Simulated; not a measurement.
These are results of DFT PBE, scalar-relativistic, plane waves, PAW, not measurements. All cells share a 420 eV cutoff and Γ-centred k meshes spaced at most about 0.3 Å⁻¹ (about 0.25 or finer for metals, 2π included). Spin is collinear in cells that carry moments; the others ran without spin or lost their moments.

These are static total energies at zero pressure.

Question: Order these relaxed structures of Ni3O by energy, lowest first, with the energy over the lowest of them.
A.
(no moments)
Space group Pm-3m (No. 221). a = 3.738 Å, b = 3.738 Å, c = 3.738 Å, α = 90.00°, β = 90.00°, γ = 90.00°
```tsv
atom	site	symmetry	x	y	z
Ni	3d	4/mm.m	0.5000	0.0000	0.0000
O	1a	m-3m	0.0000	0.0000	0.0000
```

B.
(parallel moments up to 0.7 μB)
Space group Im-3m (No. 229). a = 4.498 Å, b = 4.498 Å, c = 4.498 Å, α = 90.00°, β = 90.00°, γ = 90.00°
| atom | site | symmetry | x | y | z |
| --- | --- | --- | --- | --- | --- |
| Ni | 6b | 4/mm.m | 0.5000 | 0.0000 | 0.0000 |
| O | 2a | m-3m | 0.0000 | 0.0000 | 0.0000 |

C.
(parallel moments up to 0.9 μB)
Space group Pm-3m (No. 221). a = 3.484 Å, b = 3.484 Å, c = 3.484 Å, α = 90.00°, β = 90.00°, γ = 90.00°
| atom | site | symmetry | x | y | z |
| --- | --- | --- | --- | --- | --- |
| Ni | 3c | 4/mm.m | 0.0000 | 0.5000 | 0.5000 |
| O | 1a | m-3m | 0.0000 | 0.0000 | 0.0000 |

D.
(opposed moments near 0.8 μB)
Space group P6_3/mmc (No. 194). a = 2.652 Å, b = 2.652 Å, c = 13.284 Å, α = 90.00°, β = 90.00°, γ = 120.00°
```tsv
atom	site	symmetry	x	y	z
Ni	4f	3m.	0.6667	0.3333	0.1025
Ni	2c	-6m2	0.3333	0.6667	0.2500
O	2a	-3m.	0.0000	0.0000	0.5000
```

E.
(parallel moments up to 0.9 μB)
Space group Pm-3n (No. 223). a = 4.414 Å, b = 4.414 Å, c = 4.414 Å, α = 90.00°, β = 90.00°, γ = 90.00°
| atom | site | symmetry | x | y | z |
| --- | --- | --- | --- | --- | --- |
| Ni | 6c | -4m.2 | 0.0000 | 0.5000 | 0.2500 |
| O | 2a | m-3. | 0.0000 | 0.0000 | 0.0000 |

Answer: D (0 meV/atom), A (322 meV/atom), C (616 meV/atom), B (675 meV/atom), E (689 meV/atom). Forms: D P6_3/mmc; A anti-ReO3 type, Pm-3m; C Pm-3m; B Im-3m; E Pm-3n. Counting Ni atoms around O (those within 1.25 times the shortest such distance or 1.15 times the sum of covalent radii, 1.27 where that leaves under three; the shortest distance is added where it exceeds 1.18 times the sum of covalent radii): D has O 6; A has O 6; C has O 12 from 2.5 Å; B has O 6 from 2.2 Å; E has O 12 from 2.5 Å. All come from invented guesses.

The k mesh leaves some 4 meV/atom of noise in the energy of each metallic cell. No Hubbard U is applied to the 3d shell of Ni. Another magnetic order may lie lower. Cells relaxed within their symmetry can be saddle points. Some types were kept out of the candidates beforehand, so the set may lack a known form.
